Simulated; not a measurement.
# LaPb3 (AuCu3 type): zero-pressure volume and bulk modulus with revPBE + D3(BJ)

The task here is to estimate one member of a computed series from the others.

Computed with an electronic-structure code (DFT revPBE + D3(BJ), scalar-relativistic, plane waves, PAW, unless a step's input says otherwise).

1 further run of the same task is left out (set aside as unsound or not needed).

### The system as given

It takes space group Pm-3m (No. 221, cubic). The conventional cell has a = 4.906 Å, b = 4.906 Å, c = 4.906 Å, α = 90.00°, β = 90.00°, γ = 90.00°. La (site symmetry m-3m) is surrounded by 12 Pb at 3.47 Å. Pb (site symmetry 4/mmm) is surrounded by 4 La at 3.47 Å and 8 Pb at 3.47 Å.

As a file:

```
La Pb
1.0
     4.90600    0.00000    0.00000
     0.00000    4.90600    0.00000
     0.00000    0.00000    4.90600
La Pb
1 3
Direct
  0.00000 0.00000 0.00000
  0.00000 0.50000 0.50000
  0.50000 0.50000 0.00000
  0.50000 0.00000 0.50000
```

At PBE, an earlier run found 2.26 GPa for this cell of 29.520 Å³/atom (6×6×6 mesh), a metal on this mesh.

Set-up of the first run:

The input, input.yaml:

```yaml
crystal:
  lattice:
    - [4.9059984847, 0.0, 0.0]
    - [0.0, 4.9059984847, 0.0]
    - [0.0, 0.0, 4.9059984847]
  atoms:
    - { symbol: La, position: [0.0, 0.0, 0.0] }
    - { symbol: Pb, position: [0.0, 0.5, 0.5] }
    - { symbol: Pb, position: [0.5, 0.5, 0.0] }
    - { symbol: Pb, position: [0.5, 0.0, 0.5] }
basis:
  ecutwfc: 420
  ecutrho_ratio: 4
kpoints:
  mp_grid: { grid: [6, 6, 6] }
hamiltonian:
  xc: revpbe
  dispersion: d3bj
scf:
  occupations: { method: gaussian, width: 0.05 }
output:
  forces: true
  stress: true
  eigenvalues: true
```

Run with:

```
dft run input.yaml --threads 4 --pin off --max-ram 6144MiB --backend cpu --events-out ev --progress --plain --runs-dir out
```

Steps of the session up to this table: At the given cell; Stepping to 29.328 Å³/atom; Stepping to 28.977 Å³/atom; Volume × 0.98 of the new zero; Volume × 1.02 of the new zero; Volume × 0.96 of the new zero; Volume × 1.04 of the new zero.

One of the session's tables, all rows but one given; the rest of the session is left out.

It belongs to the step «Energy and pressure against volume». 

| volume (Å³/atom) | energy (meV/atom) | pressure (GPa) |
| --- | --- | --- |
| 27.818 | 8.59 | 2.47 |
| 28.398 | ? | ? |
| 28.977 | 0.00 | 0.00 |
| 29.557 | 1.92 | -1.04 |
| 30.136 | 7.39 | -1.96 |

**Question.** Estimate the row for volume (Å³/atom) = 28.398.

Worked estimate for «energy (meV/atom)». A straight line through the neighbours (27.818, 8.59) and (28.977, 0.00) gives 8.59 + (0.00 − 8.59) × (28.398 − 27.818) / (28.977 − 27.818) = 4.29; a parabola fitted to 3 rows on both sides gives 2.22.

The run gave: energy (meV/atom): 2.06; pressure (GPa): 1.17. In «energy (meV/atom)» the line misses by +2.23 and the parabola by +0.16.

Timing: 8 of the runs behind this (inputs of 4 atoms) took 1.4 to 1.6 s of wall time each (median 1.5 s), on 4 threads of Arm Neoverse V1. For example: PBE single point, 1.4 s. The hosts were shared, and the program was a development build.
